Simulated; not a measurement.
LDA, PBE, PBEsol and r²SCAN on LuBi

```
Lu Bi
1.0
     0.00000    3.11766    3.11766
     3.11766    0.00000    3.11766
     3.11766    3.11766    0.00000
Lu Bi
1 1
Direct
  0.00000 0.00000 0.00000
  0.50000 0.50000 0.50000
```

Atom numbers follow the list: Lu1, Bi2.

The structure comes from a relaxation in the same program, started in the rocksalt type, and has space group Fm-3m. Whether it is a known phase or the ground state wasn't checked.

Spin–orbit coupling is left out, though it moves levels of the heavy atoms by tenths of an eV or more.

One fixed cell is solved with several functionals by full-potential LAPW, scalar-relativistically. A positive pressure means that the functional wants a larger cell.

Sampling and basis: a Γ-centred 10×10×10 k mesh, Fermi–Dirac smearing of 0.08 eV, basis error target 0.5 meV/atom, no spin polarisation.

```json
{"setting": "PBE", "P (GPa)": "0.00", "lowest level at Γ above −25 eV, from the valence-band top or, without a gap, the Fermi level (eV)": "-22.20"}
{"setting": "LDA", "P (GPa)": "-4.72", "lowest level at Γ above −25 eV, from the valence-band top or, without a gap, the Fermi level (eV)": "-22.10"}
{"setting": "PBEsol", "P (GPa)": "?", "lowest level at Γ above −25 eV, from the valence-band top or, without a gap, the Fermi level (eV)": "-22.14"}
{"setting": "r²SCAN", "P (GPa)": "-0.98", "lowest level at Γ above −25 eV, from the valence-band top or, without a gap, the Fermi level (eV)": "?"}
```

(1) Give the missing entry: row "r²SCAN", column "lowest level at Γ above −25 eV, from the valence-band top or, without a gap, the Fermi level (eV)".

(2) What belongs in the row "PBEsol", column "P (GPa)"?

## Answers

(1) -22.89.

(2) -2.75.

Time and hardware: 4 timed runs behind this (inputs of 2 atoms) took 21 to 47 s of wall time each, on one thread of Intel Xeon Platinum 8259CL (Skylake/Cascade Lake), where recorded. Launch command of the longest: `dft run input.yaml --threads 1 --pin off --max-ram 2048MiB --backend cpu --events-out ev --progress --plain --runs-dir out`. Some hosts were shared, so the times are rough. The program was a development build.
